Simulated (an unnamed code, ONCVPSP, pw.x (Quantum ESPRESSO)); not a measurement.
**tungsten (W): does the ONCV potential hold in the solid?**

- Element: W (Z = 74)
- Generator: ONCVPSP 4.0.1
- Type: optimised norm-conserving Vanderbilt (ONCV)
- Functional: LDA (Perdew-Wang 92)
- Relativity: scalar-relativistic
- Frozen core: [Kr] 4d10 4f14
- Valence charge: 14
- Reference configuration: 5s2 5p6 5d4 6s1.75 6p0.25
- Partial waves: 5s+6s: rc 1.75 bohr, ncon 4, nbas 8, qcut 8.5 1/bohr, 2 projectors; 5p+6p: rc 2.00 bohr, ncon 3, nbas 7, qcut 5.4 1/bohr, 2 projectors; 5d: rc 2.45 bohr, ncon 4, nbas 8, qcut 7 1/bohr, 2 projectors, debl 2.7 Ha
- Local potential: polynomial inside 1.25 bohr (lpopt 5, dvloc0 0 Ha)
- Core correction: Teter function, fcfact 5.5, rcfact 1.35

Atomic tests: cutoffs needed: 22 Ha and 26 Ha (the cutoffs (Ha) at which the residual kinetic energy of the hardest occupied pseudo-wave falls to 1 and 0.1 mHa per electron); ghost test: no bound ghost flagged; GHOST(+) flagged for s at 182.8 eV; largest excitation error: -7.7 meV (all-electron minus pseudo) for 5s2 5p6 5d4 6s0 6p0, out of 4 test configurations.

Crystal test: fcc W in pw.x 7.5, no spin, 14³ k-points, Fermi–Dirac smearing 0.01 Ry, cutoffs 65/260 Ry. The reference is all-electron LAPW (unnamed code) with the same functional, mesh and smearing; V0 and B0 come from Birch–Murnaghan fits to the pressures at five volumes. Errors are pseudo minus all-electron; Δ is the rms difference of the E(V) curves that follow from these fits, minima aligned, over ±6 % about the mean V0. Mesh and smearing are coarse, so the numbers serve the comparison and aren't converged zero-temperature values; the lattice is a test structure that the element need not adopt.

```json
{"V (Å³/atom)": "14.903", "P all-electron (GPa)": "17.87", "P pseudo (GPa)": "12.52"}
{"V (Å³/atom)": "15.295", "P all-electron (GPa)": "8.51", "P pseudo (GPa)": "3.69"}
{"V (Å³/atom)": "15.687", "P all-electron (GPa)": "0.24", "P pseudo (GPa)": "-4.13"}
{"V (Å³/atom)": "16.079", "P all-electron (GPa)": "-7.07", "P pseudo (GPa)": "-11.04"}
{"V (Å³/atom)": "16.471", "P all-electron (GPa)": "-13.52", "P pseudo (GPa)": "-17.12"}
```

All-electron: a0 = 3.975 Å (V0 = 15.70 Å³/atom), B0 = 309.7 GPa.

Pseudopotential: mean pressure error (GPa): -4.42; a0 (Å): 3.956; a0 error (%): -0.48; B0 error (%): -0.0; Δ (meV/atom): 15.4.

Problem. At the middle volume, how do free energy and pressure move when the wave cutoff is lowered (ecutrho kept at four times it)?

Solution.

```tsv
cutoff (Ry)	shift of F (meV/atom)	shift of P (GPa)
29	+1431.6	-48.89
39	+210.0	-11.54
52	+9.2	-0.86
```

The run at the middle volume (104 k-points, 6 iterations) took about 32 s on one core of a shared host (Intel(R) Xeon(R) Processor @ 2.60GHz, 24 threads, 31 GiB, load 12).
